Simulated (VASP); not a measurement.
# BH₃: anharmonic free energy of a molecule in internal coordinates

BH₃, molecule in box, 4 atoms in the cell. PBE, thermodynamic integration from a harmonic reference in internal coordinates; PAW potentials B, H (PBE set).

Temperature (K): 300; Time per coupling point (ps): 150; Force field (from an earlier run): trained on the fly.

## Input

INCAR.step1:
```
PREC = Normal ; ENCUT = 320
ISYM = 0 ; ISMEAR = 0
SIGMA = 0.05 ; LWAVE = False
LCHARG = False ; ML_LMLFF = True
ML_MODE = run ; NWRITE = 0
IBRION = 0 ; ISIF = 2
TEBEG = 300 ; POTIM = 0.7
RANDOM_SEED = 320140 0 0 ; MDALGO = 1
ANDERSEN_PROB = 0.014 ; TILAMBDA = 0.019855
NSW = 214290 ; ML_OUTBLOCK = 10
```

INCAR.step2, as INCAR.step1 but for:
```
- RANDOM_SEED = 320140 0 0
- TILAMBDA = 0.019855
+ RANDOM_SEED = 761133 0 0
+ TILAMBDA = 0.101667
```

INCAR.step3 to INCAR.step8 change the same tags again: RANDOM_SEED = 622797 0 0, 929254 0 0, 996517 0 0, 462388 0 0, 75906 0 0, 508119 0 0; TILAMBDA = 0.237234, 0.408283, 0.591717, 0.762766, 0.898333, 0.980145.

KPOINTS:
```
k-points
0
Gamma
  1 1 1
```

ICONST:
```
R 1 2 3
R 1 3 3
R 1 4 3
A 2 1 3 3
A 2 1 4 3
A 3 1 4 3
T 2 3 4 1 3
```

POSCAR:
```
BH3
   1.00000000000000
     8.0000000000000000    0.0000000000000000    0.0000000000000000
     0.0000000000000000    8.0000000000000000    0.0000000000000000
     0.0000000000000000    0.0000000000000000    7.5000000000000000
  B               H
     1     3
Direct
     0.3088568029910908    0.5007674723499582    0.3397634820990993
     0.2957957460528162    0.6394076072285707    0.2798308475049339
     0.4174038848588194    0.4095948404333631    0.2869180441446845
     0.2133315781558097    0.4532673007249668    0.4524812127548052
```

Commands (each step's output is kept before the next begins):
```
cat potpaw_PBE.64/B/POTCAR potpaw_PBE.64/H/POTCAR > POTCAR
cp ../ML_FF ML_FF
cp ../HESSEMAT HESSEMAT
cp ../POSCAR.min POSCAR
cp INCAR.step1 INCAR
mpirun -np 4 vasp_gam > vasp.out
cp ../POSCAR.min POSCAR
cp INCAR.step2 INCAR
mpirun -np 4 vasp_gam > vasp.out
cp ../POSCAR.min POSCAR
cp INCAR.step3 INCAR
mpirun -np 4 vasp_gam > vasp.out
cp ../POSCAR.min POSCAR
cp INCAR.step4 INCAR
mpirun -np 4 vasp_gam > vasp.out
cp ../POSCAR.min POSCAR
cp INCAR.step5 INCAR
mpirun -np 4 vasp_gam > vasp.out
cp ../POSCAR.min POSCAR
cp INCAR.step6 INCAR
mpirun -np 4 vasp_gam > vasp.out
cp ../POSCAR.min POSCAR
cp INCAR.step7 INCAR
mpirun -np 4 vasp_gam > vasp.out
cp ../POSCAR.min POSCAR
cp INCAR.step8 INCAR
mpirun -np 4 vasp_gam > vasp.out
```

## Result

- Anharmonic free energy (meV a molecule): 1.8
- Standard error (meV a molecule): 0.02

Integrand over the coupling parameter:

| Lambda | Weight | Integrand (meV/atom) | Standard error |
|---|---|---|---|
| 0.0199 | 0.0506 | 0.66 | 0.01 |
| 0.1017 | 0.1112 | 0.65 | 0.02 |
| 0.2372 | 0.1569 | 0.58 | 0.01 |
| 0.4083 | 0.1813 | 0.49 | 0.01 |
| 0.5917 | 0.1813 | 0.41 | 0.01 |
| 0.7628 | 0.1569 | 0.31 | 0.02 |
| 0.8983 | 0.1112 | 0.24 | 0.01 |
| 0.9801 | 0.0506 | 0.17 | 0.02 |

ICONST:
```
R 1 2 3
R 1 3 3
R 1 4 3
A 2 1 3 3
A 2 1 4 3
A 3 1 4 3
T 2 3 4 1 3
```

REPORT:
```
TILAMBDA =  0.98014500
                MDALGO =   1
         ANDERSEN_PROB =  0.01400000
               SCALING =       0
                 CNEXP =     9.000   14.000
           RANDOM_SEED =            508119                0                0

   original number of atomic DOF:          9
   number of independent constraints:      0
   number of active DOF:                   9

  Atomic velocities initialized by STEP_tb

========================================
         MD step No.      10
========================================

  >Thermodynamic Integration
              E(lambda=0)       E(lambda=1)         E(1)-E(0)
   e_ti>   -0.15804002E+02   -0.15804216E+02   -0.21401271E-03

  >Harmonic_coord
   hc> R          1.21189         1.20130
   hc> R          1.22409         1.20132
   hc> R          1.21286         1.20128
   hc> A          2.03489         2.09438
   hc> A          2.15460         2.09445
   hc> A          2.09284         2.09435
   hc> T         -0.02549        -0.00034

  >Energies
                    E_tot             E_pot             E_kin               EPS                ES
[... 17 lines left out ...]
              E(lambda=0)       E(lambda=1)         E(1)-E(0)
   e_ti>   -0.15735427E+02   -0.15724797E+02    0.10630071E-01

  >Harmonic_coord
   hc> R          1.14651         1.20130
   hc> R          1.18244         1.20132
   hc> R          1.17301         1.20128
   hc> A          2.21723         2.09438
   hc> A          2.06388         2.09445
   hc> A          1.99297         2.09435
   hc> T         -0.07608        -0.00034

  >Energies
                    E_tot             E_pot             E_kin               EPS                ES
   e_b>   -0.15610608E+02   -0.15724797E+02    0.11418850E+00    0.00000000E+00    0.00000000E+00

  >Temperature
               T_sim     T_inst
   tmprt>    300.000    294.465

  >Thermostat, num. of collisions:                0

           RANDOM_SEED =            508119           285880                7
```

REPORT.step1:
```
TILAMBDA =  0.01985500
                MDALGO =   1
         ANDERSEN_PROB =  0.01400000
               SCALING =       0
                 CNEXP =     9.000   14.000
           RANDOM_SEED =            320140                0                0

   original number of atomic DOF:          9
   number of independent constraints:      0
   number of active DOF:                   9

  Atomic velocities initialized by STEP_tb

========================================
         MD step No.      10
========================================

  >Thermodynamic Integration
              E(lambda=0)       E(lambda=1)         E(1)-E(0)
   e_ti>   -0.15761016E+02   -0.15763929E+02   -0.29135951E-02

  >Harmonic_coord
   hc> R          1.24891         1.20130
   hc> R          1.20890         1.20132
   hc> R          1.20585         1.20128
   hc> A          2.22296         2.09438
   hc> A          2.00614         2.09445
   hc> A          2.05115         2.09435
   hc> T         -0.04612        -0.00034

  >Energies
                    E_tot             E_pot             E_kin               EPS                ES
[... 17 lines left out ...]
              E(lambda=0)       E(lambda=1)         E(1)-E(0)
   e_ti>   -0.15759608E+02   -0.15754481E+02    0.51267663E-02

  >Harmonic_coord
   hc> R          1.18012         1.20130
   hc> R          1.17364         1.20132
   hc> R          1.15681         1.20128
   hc> A          2.06633         2.09438
   hc> A          2.13296         2.09445
   hc> A          2.06894         2.09435
   hc> T         -0.10565        -0.00034

  >Energies
                    E_tot             E_pot             E_kin               EPS                ES
   e_b>   -0.15622199E+02   -0.15754481E+02    0.13228146E+00    0.00000000E+00    0.00000000E+00

  >Temperature
               T_sim     T_inst
   tmprt>    300.000    341.123

  >Thermostat, num. of collisions:                0

           RANDOM_SEED =            320140           285880                7
```

REPORT.step2:
```
TILAMBDA =  0.10166700
                MDALGO =   1
         ANDERSEN_PROB =  0.01400000
               SCALING =       0
                 CNEXP =     9.000   14.000
           RANDOM_SEED =            761133                0                0

   original number of atomic DOF:          9
   number of independent constraints:      0
   number of active DOF:                   9

  Atomic velocities initialized by STEP_tb

========================================
         MD step No.      10
========================================

  >Thermodynamic Integration
              E(lambda=0)       E(lambda=1)         E(1)-E(0)
   e_ti>   -0.15751897E+02   -0.15753879E+02   -0.19817606E-02

  >Harmonic_coord
   hc> R          1.19994         1.20130
   hc> R          1.20155         1.20132
   hc> R          1.22741         1.20128
   hc> A          2.28282         2.09438
   hc> A          1.94962         2.09445
   hc> A          2.04868         2.09435
   hc> T         -0.03788        -0.00034

  >Energies
                    E_tot             E_pot             E_kin               EPS                ES
[... 17 lines left out ...]
              E(lambda=0)       E(lambda=1)         E(1)-E(0)
   e_ti>   -0.15751732E+02   -0.15754156E+02   -0.24235343E-02

  >Harmonic_coord
   hc> R          1.24516         1.20130
   hc> R          1.24113         1.20132
   hc> R          1.22121         1.20128
   hc> A          2.20994         2.09438
   hc> A          2.05275         2.09445
   hc> A          2.02008         2.09435
   hc> T         -0.01669        -0.00034

  >Energies
                    E_tot             E_pot             E_kin               EPS                ES
   e_b>   -0.15560494E+02   -0.15754156E+02    0.19366160E+00    0.00000000E+00    0.00000000E+00

  >Temperature
               T_sim     T_inst
   tmprt>    300.000    499.408

  >Thermostat, num. of collisions:                0

           RANDOM_SEED =            761133           285880                7
```

REPORT.step3:
```
TILAMBDA =  0.23723400
                MDALGO =   1
         ANDERSEN_PROB =  0.01400000
               SCALING =       0
                 CNEXP =     9.000   14.000
           RANDOM_SEED =            622797                0                0

   original number of atomic DOF:          9
   number of independent constraints:      0
   number of active DOF:                   9

  Atomic velocities initialized by STEP_tb

========================================
         MD step No.      10
========================================

  >Thermodynamic Integration
              E(lambda=0)       E(lambda=1)         E(1)-E(0)
   e_ti>   -0.15751653E+02   -0.15757925E+02   -0.62715715E-02

  >Harmonic_coord
   hc> R          1.20833         1.20130
   hc> R          1.20674         1.20132
   hc> R          1.20307         1.20128
   hc> A          1.98992         2.09438
   hc> A          2.00874         2.09445
   hc> A          2.27792         2.09435
   hc> T          0.08461        -0.00034

  >Energies
                    E_tot             E_pot             E_kin               EPS                ES
[... 17 lines left out ...]
              E(lambda=0)       E(lambda=1)         E(1)-E(0)
   e_ti>   -0.15800793E+02   -0.15799266E+02    0.15273577E-02

  >Harmonic_coord
   hc> R          1.20934         1.20130
   hc> R          1.21358         1.20132
   hc> R          1.17673         1.20128
   hc> A          2.11681         2.09438
   hc> A          2.03817         2.09445
   hc> A          2.12473         2.09435
   hc> T          0.05332        -0.00034

  >Energies
                    E_tot             E_pot             E_kin               EPS                ES
   e_b>   -0.15723830E+02   -0.15799266E+02    0.75436430E-01    0.00000000E+00    0.00000000E+00

  >Temperature
               T_sim     T_inst
   tmprt>    300.000    194.533

  >Thermostat, num. of collisions:                0

           RANDOM_SEED =            622797           285880                7
```

REPORT.step4:
```
TILAMBDA =  0.40828300
                MDALGO =   1
         ANDERSEN_PROB =  0.01400000
               SCALING =       0
                 CNEXP =     9.000   14.000
           RANDOM_SEED =            929254                0                0

   original number of atomic DOF:          9
   number of independent constraints:      0
   number of active DOF:                   9

  Atomic velocities initialized by STEP_tb

========================================
         MD step No.      10
========================================

  >Thermodynamic Integration
              E(lambda=0)       E(lambda=1)         E(1)-E(0)
   e_ti>   -0.15782813E+02   -0.15784267E+02   -0.14542963E-02

  >Harmonic_coord
   hc> R          1.20824         1.20130
   hc> R          1.21118         1.20132
   hc> R          1.20440         1.20128
   hc> A          2.02342         2.09438
   hc> A          2.01546         2.09445
   hc> A          2.24373         2.09435
   hc> T         -0.02421        -0.00034

  >Energies
                    E_tot             E_pot             E_kin               EPS                ES
[... 17 lines left out ...]
              E(lambda=0)       E(lambda=1)         E(1)-E(0)
   e_ti>   -0.15697899E+02   -0.15698077E+02   -0.17709068E-03

  >Harmonic_coord
   hc> R          1.18879         1.20130
   hc> R          1.14845         1.20132
   hc> R          1.20694         1.20128
   hc> A          2.12133         2.09438
   hc> A          1.89261         2.09445
   hc> A          2.25814         2.09435
   hc> T         -0.10741        -0.00034

  >Energies
                    E_tot             E_pot             E_kin               EPS                ES
   e_b>   -0.15549926E+02   -0.15698077E+02    0.14815070E+00    0.00000000E+00    0.00000000E+00

  >Temperature
               T_sim     T_inst
   tmprt>    300.000    382.046

  >Thermostat, num. of collisions:                0

           RANDOM_SEED =            929254           285880                7
```

REPORT.step5:
```
TILAMBDA =  0.59171700
                MDALGO =   1
         ANDERSEN_PROB =  0.01400000
               SCALING =       0
                 CNEXP =     9.000   14.000
           RANDOM_SEED =            996517                0                0

   original number of atomic DOF:          9
   number of independent constraints:      0
   number of active DOF:                   9

  Atomic velocities initialized by STEP_tb

========================================
         MD step No.      10
========================================

  >Thermodynamic Integration
              E(lambda=0)       E(lambda=1)         E(1)-E(0)
   e_ti>   -0.15790751E+02   -0.15788265E+02    0.24861408E-02

  >Harmonic_coord
   hc> R          1.20227         1.20130
   hc> R          1.21068         1.20132
   hc> R          1.21444         1.20128
   hc> A          2.10817         2.09438
   hc> A          2.16664         2.09445
   hc> A          1.99854         2.09435
   hc> T          0.08013        -0.00034

  >Energies
                    E_tot             E_pot             E_kin               EPS                ES
[... 17 lines left out ...]
              E(lambda=0)       E(lambda=1)         E(1)-E(0)
   e_ti>   -0.15762012E+02   -0.15760516E+02    0.14956146E-02

  >Harmonic_coord
   hc> R          1.19591         1.20130
   hc> R          1.20263         1.20132
   hc> R          1.16062         1.20128
   hc> A          2.00402         2.09438
   hc> A          2.05132         2.09445
   hc> A          2.22038         2.09435
   hc> T          0.08529        -0.00034

  >Energies
                    E_tot             E_pot             E_kin               EPS                ES
   e_b>   -0.15645233E+02   -0.15760516E+02    0.11528366E+00    0.00000000E+00    0.00000000E+00

  >Temperature
               T_sim     T_inst
   tmprt>    300.000    297.290

  >Thermostat, num. of collisions:                0

           RANDOM_SEED =            996517           285880                7
```

REPORT.step6:
```
TILAMBDA =  0.76276600
                MDALGO =   1
         ANDERSEN_PROB =  0.01400000
               SCALING =       0
                 CNEXP =     9.000   14.000
           RANDOM_SEED =            462388                0                0

   original number of atomic DOF:          9
   number of independent constraints:      0
   number of active DOF:                   9

  Atomic velocities initialized by STEP_tb

========================================
         MD step No.      10
========================================

  >Thermodynamic Integration
              E(lambda=0)       E(lambda=1)         E(1)-E(0)
   e_ti>   -0.15786407E+02   -0.15788527E+02   -0.21209021E-02

  >Harmonic_coord
   hc> R          1.19984         1.20130
   hc> R          1.25156         1.20132
   hc> R          1.20896         1.20128
   hc> A          2.12383         2.09438
   hc> A          2.10976         2.09445
   hc> A          2.04782         2.09435
   hc> T         -0.03531        -0.00034

  >Energies
                    E_tot             E_pot             E_kin               EPS                ES
[... 17 lines left out ...]
              E(lambda=0)       E(lambda=1)         E(1)-E(0)
   e_ti>   -0.15767078E+02   -0.15766193E+02    0.88475039E-03

  >Harmonic_coord
   hc> R          1.21066         1.20130
   hc> R          1.18540         1.20132
   hc> R          1.20096         1.20128
   hc> A          1.94404         2.09438
   hc> A          2.23097         2.09445
   hc> A          2.10478         2.09435
   hc> T         -0.05160        -0.00034

  >Energies
                    E_tot             E_pot             E_kin               EPS                ES
   e_b>   -0.15669398E+02   -0.15766193E+02    0.96794955E-01    0.00000000E+00    0.00000000E+00

  >Temperature
               T_sim     T_inst
   tmprt>    300.000    249.612

  >Thermostat, num. of collisions:                0

           RANDOM_SEED =            462388           285880                7
```

REPORT.step7:
```
TILAMBDA =  0.89833300
                MDALGO =   1
         ANDERSEN_PROB =  0.01400000
               SCALING =       0
                 CNEXP =     9.000   14.000
           RANDOM_SEED =             75906                0                0

   original number of atomic DOF:          9
   number of independent constraints:      0
   number of active DOF:                   9

  Atomic velocities initialized by STEP_tb

========================================
         MD step No.      10
========================================

  >Thermodynamic Integration
              E(lambda=0)       E(lambda=1)         E(1)-E(0)
   e_ti>   -0.15787781E+02   -0.15788240E+02   -0.45881218E-03

  >Harmonic_coord
   hc> R          1.20788         1.20130
   hc> R          1.20541         1.20132
   hc> R          1.22515         1.20128
   hc> A          1.98234         2.09438
   hc> A          2.18458         2.09445
   hc> A          2.11471         2.09435
   hc> T          0.03493        -0.00034

  >Energies
                    E_tot             E_pot             E_kin               EPS                ES
[... 17 lines left out ...]
              E(lambda=0)       E(lambda=1)         E(1)-E(0)
   e_ti>   -0.15779902E+02   -0.15776318E+02    0.35844823E-02

  >Harmonic_coord
   hc> R          1.16747         1.20130
   hc> R          1.23800         1.20132
   hc> R          1.21686         1.20128
   hc> A          2.12905         2.09438
   hc> A          2.15169         2.09445
   hc> A          2.00223         2.09435
   hc> T         -0.01172        -0.00034

  >Energies
                    E_tot             E_pot             E_kin               EPS                ES
   e_b>   -0.15722079E+02   -0.15776318E+02    0.54238785E-01    0.00000000E+00    0.00000000E+00

  >Temperature
               T_sim     T_inst
   tmprt>    300.000    139.869

  >Thermostat, num. of collisions:                0

           RANDOM_SEED =             75906           285880                7
```

Limits: ML_FF is the force field of an earlier training run on this subject; POSCAR.min is its relaxed minimum; HESSEMAT holds the Hessian at that minimum; the nuclei move classically; forces come from a force field fitted to DFT on this subject alone; the box is small, so the result also holds how the molecule's energy changes with its orientation towards its periodic images, which isn't anharmonicity.

VASP 6.6.1 took 312 s on 4 cores (Intel Xeon 6975P-C (Granite Rapids)), a shared host.
